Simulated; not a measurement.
The elements of this relaxed trial crystal are hidden behind letters.

```
lattice vectors (Å)
   4.3066    2.4864    3.7268
  -4.3066    2.4864    3.7268
   0.0000   -4.9728    3.7268
fractional positions
X 0.0015 0.0015 0.0015
Z 0.0202 0.5203 0.5203
Z 0.5203 0.5203 0.0202
Z 0.5203 0.0202 0.5203
Q 0.4897 0.9809 0.9809
Q 0.4832 0.4832 0.4832
Q 0.9809 0.9809 0.4897
Q 0.9809 0.4897 0.9809
```

These are results of an electronic-structure code, DFT PBE, scalar-relativistic, plane waves, PAW, not measurements. Plane waves to 420 eV, a 6×6×6 mesh through Γ for the 8-atom cell and 0.01 eV Gaussian smearing; no spin polarisation.

```
Space group                              : R3m (No. 160)
Conventional cell                        : a = 8.613 Å, c = 11.180 Å
Volume per atom                          : 29.93 Å³
Density                                  : 5.87 g/cm³
Formation energy                         : −0.124 eV/atom
Gap on the 6×6×6 mesh of the 8-atom cell : 0.13 eV
```

Energies are uncorrected and count from the elements' standard states at the same level.

**Question.** X is a p-block element of period 5, Z is a p-block element of period 4 and Q is a p-block element of period 5. Which elements are they?

**Answer.** X = Sn, Z = Ge, Q = Te, so the formula is SnGe3Te4. Density times volume gives a mean mass of 5.87 × 29.93/1.6605 = 105.8 u per atom, and this set has 105.9 u. Sn is surrounded by 6 Te at 3.03–3.20 Å; Ge is surrounded by 3 Te at 2.86–2.88 Å and 3 Te at 3.37–3.38 Å; Te on a site of symmetry m has 2 Ge at 2.86 Å, 2 Sn at 3.03–3.20 Å and 2 Ge at 3.38 Å; 1 more site not described. Other sets within the hints have nearly the same mass, so mass alone doesn't settle it; this one was computed.

Spin–orbit coupling, which can matter for Te, is left out. Kohn–Sham gaps at this level usually fall short of measured ones. The missing spin–orbit coupling can work the other way here. This cell was reached by moving the atoms of another relaxed cell at random and relaxing again, last within the group found; it had no such test of its own.

Wall-clock times with 8 atoms in the input, where recorded: PBE single point, 1.6 s; PBE cell relaxation (2 runs), 16 to 32 s each. They ran on 4 threads of Intel Xeon 6975P-C (Granite Rapids). Launch command: `dft run input.yaml --threads 4 --pin off --max-ram 8192MiB --backend cpu --events-out ev --progress --plain --runs-dir out`. Each time covers all that its run computed. The hosts were shared, so the times are rough. The program was a development build.
